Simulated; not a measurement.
**Structures of Be3Sn: which is lowest?**

Plane-wave DFT with scalar-relativistic PAW potentials, cutoff 420 eV, Γ-centred meshes chosen by cell and gap, Gaussian smearing with energies taken to zero width. Every cell was relaxed (cell and atoms) in a run of its own, within the symmetry of its start. Functional: PBE.

Relaxed structures (starts from databases or built by putting these elements on another compound's sites):
A. Pm-3n, 8 atoms in the computed cell, a = 4.708 Å; sites (symmetry × multiplicity) Be -4m.2 × 6, Sn m-3. × 2; start: built
B. I4/mmm, 4 atoms in the computed cell, a = 3.732 Å, c = 7.454 Å; sites (symmetry × multiplicity) Be -4m2 × 4 + 4/mmm × 2, Sn 4/mmm × 2; start: built
C. Fm-3m, 4 atoms in the computed cell, a = 5.967 Å; sites (symmetry × multiplicity) Be -43m × 8 + m-3m × 4, Sn m-3m × 4; start: built

Rank them by energy. Could pressure change the order?

| structure | group | E − E(lowest) (meV/atom) | V (Å³/atom) | gap on mesh (eV) |
| --- | --- | --- | --- | --- |
| B | I4/mmm | 0.0 | 12.98 | 0.00 |
| A | Pm-3n | 38 | 13.05 | 0.00 |
| C | Fm-3m | 170 | 13.28 | 0.00 |

B is lowest, 38 meV/atom under A. The lowest is also the densest of these, so pressure wouldn't bring one of the others in at first order. Other structures may lie lower than all of these, and vibrations aren't counted.

Timing: 3 timed runs behind this (PBE cell relaxation; inputs of 4 to 8 atoms) took 18 to 66 s of wall time each, on one thread of Arm Neoverse V2. Launch command: `dft run input.yaml --threads 1 --pin off --max-ram 2560MiB --backend cpu --events-out ev --progress --plain --runs-dir out`. The hosts were shared, so the times are rough. The program was a development build.
